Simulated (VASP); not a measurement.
Input of a VASP 6.6.1 run:

File POSCAR:

```
GeSe2
1.0
    3.7289200000      0.0000000000      0.0000000000
    0.0000000000      3.7289200000      0.0000000000
    0.0000000000      0.0000000000     12.2894100000
Ge Se
2 4
Direct
    0.0000000000      0.0000000000      0.5000000000
    0.5000000000      0.5000000000      0.0000000000
    0.0000000000      0.5000000000      0.3751320000
    0.5000000000      0.0000000000      0.6248680000
    0.0000000000      0.5000000000      0.8751320000
    0.5000000000      0.0000000000      0.1248680000
```

File INCAR.step1:

```
PREC = Accurate
ENCUT = 520
EDIFF = 1E-6
ISMEAR = 0
SIGMA = 0.1
LREAL = F
LASPH = T
NELM = 60
ALGO = Normal
ISIF = 2
LWAVE = F
LCHARG = T
GGA = PE
```

Contents of KPOINTS.step1:

```
Automatic mesh
0
Gamma
  8 8 4
```

File INCAR.step2:

```
PREC = Accurate
ENCUT = 520
EDIFF = 1E-6
ISMEAR = 0
SIGMA = 0.05
LREAL = F
LASPH = T
NELM = 60
ALGO = Normal
ISIF = 2
LWAVE = F
LCHARG = F
GGA = PE
ICHARG = 11
```

File KPOINTS.step2:

```
path GXMGZRAZ,XR,MA
10
line-mode
reciprocal
 0.0000000000  0.0000000000  0.0000000000  G
 0.0000000000  0.5000000000  0.0000000000  X

 0.0000000000  0.5000000000  0.0000000000  X
 0.5000000000  0.5000000000  0.0000000000  M

 0.5000000000  0.5000000000  0.0000000000  M
 0.0000000000  0.0000000000  0.0000000000  G

 0.0000000000  0.0000000000  0.0000000000  G
 0.0000000000  0.0000000000  0.5000000000  Z

 0.0000000000  0.0000000000  0.5000000000  Z
 0.0000000000  0.5000000000  0.5000000000  R

 0.0000000000  0.5000000000  0.5000000000  R
 0.5000000000  0.5000000000  0.5000000000  A

 0.5000000000  0.5000000000  0.5000000000  A
 0.0000000000  0.0000000000  0.5000000000  Z

 0.0000000000  0.5000000000  0.0000000000  X
 0.0000000000  0.5000000000  0.5000000000  R

 0.5000000000  0.5000000000  0.0000000000  M
 0.5000000000  0.5000000000  0.5000000000  A
```

Potentials or basis: VASP PAW PBE potentials, release 64 (Ge_d, Se).

Command:

```bash
$ cat potpaw_PBE.64/Ge_d/POTCAR potpaw_PBE.64/Se/POTCAR > POTCAR
$ cp INCAR.step1 INCAR
$ cp KPOINTS.step1 KPOINTS
$ mpirun -np 1 vasp_std > vasp.out
$ cp INCAR.step2 INCAR
$ cp KPOINTS.step2 KPOINTS
$ mpirun -np 1 vasp_std > vasp.out
```

(1) Predict the band gap along the path.

Answers

(1) none (metal or under the smearing width).

The PBE band structure behind this (6 atoms in its input) took 6.5 min of wall time on one MPI rank of Intel Xeon Platinum 8488C (Sapphire Rapids). The host was shared with other jobs.
